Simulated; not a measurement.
Level of theory: DFT PBE, scalar-relativistic, plane waves, PAW. Settings: cutoff 420 eV, Γ-centred meshes spaced at most about 0.3 Å⁻¹ (2π included), Gaussian smearing. No spin polarisation.

Each guess is relaxed in cell and atoms at zero pressure, on a coarse mesh first where it starts far from rest and then on a converged one. The steps can't lower the symmetry of the start, but it can rise. Energies are static (0 K, no zero-point motion).

Two unrelaxed guesses for Sc₂GaN₃:

A.

```
CELL_PARAMETERS angstrom
-1.71971 1.71971 7.29611
1.71971 -1.71971 7.29611
1.71971 1.71971 -7.29611
ATOMIC_POSITIONS crystal
Sc 0.83333 0.83333 0.00000
Sc 0.16667 0.16667 0.00000
Ga 0.50000 0.50000 0.00000
N 0.66667 0.66667 0.00000
N 0.33333 0.33333 0.00000
N 0.00000 0.00000 0.00000
```

B.

```
CELL_PARAMETERS angstrom
-1.71971 1.71971 7.29611
1.71971 -1.71971 7.29611
1.71971 1.71971 -7.29611
ATOMIC_POSITIONS crystal
Sc 0.66667 0.66667 0.00000
Sc 0.33333 0.33333 0.00000
Ga 0.00000 0.00000 0.00000
N 0.83333 0.83333 0.00000
N 0.50000 0.50000 0.00000
N 0.16667 0.16667 0.00000
```

Question: Where do they end, and which end is lower?

Answer: Both fall into one structure. A: I4/mmm at 14.4 Å³/atom → I4/mmm at 11.0 Å³/atom; B: I4/mmm at 14.4 Å³/atom → I4/mmm at 11.0 Å³/atom. Conventional cell: a = 3.155 Å, c = 13.273 Å. Around Sc lie 6 N at 2.16–2.29 Å and 4 Ga at 3.11 Å; Ga has 6 N at 2.18–2.23 Å and 8 Sc at 3.11 Å; around N on a site of symmetry 4mm lie 1 Ga at 2.18 Å and 5 Sc at 2.23–2.29 Å; around N on a site of symmetry 4/mmm lie 2 Sc at 2.16 Å and 4 Ga at 2.23 Å.

```
CELL_PARAMETERS angstrom
-1.57773 1.57773 6.63662
1.57773 -1.57773 6.63662
1.57773 1.57773 -6.63662
ATOMIC_POSITIONS crystal
Sc 0.66307 0.66307 0.00000
Sc 0.33692 0.33692 0.00000
Ga 0.00000 0.00000 0.00000
N 0.83592 0.83592 0.00000
N 0.50000 0.50000 0.00000
N 0.16408 0.16408 0.00000
```

Ends held by symmetry can be saddle points. This end isn't the lowest form computed: that has Sc and Ga ordered on rock salt sites, space group P-3m1 (No. 164) and lies 24 meV/atom below it. Some types were kept out of the candidates beforehand, so the set may lack a known form.
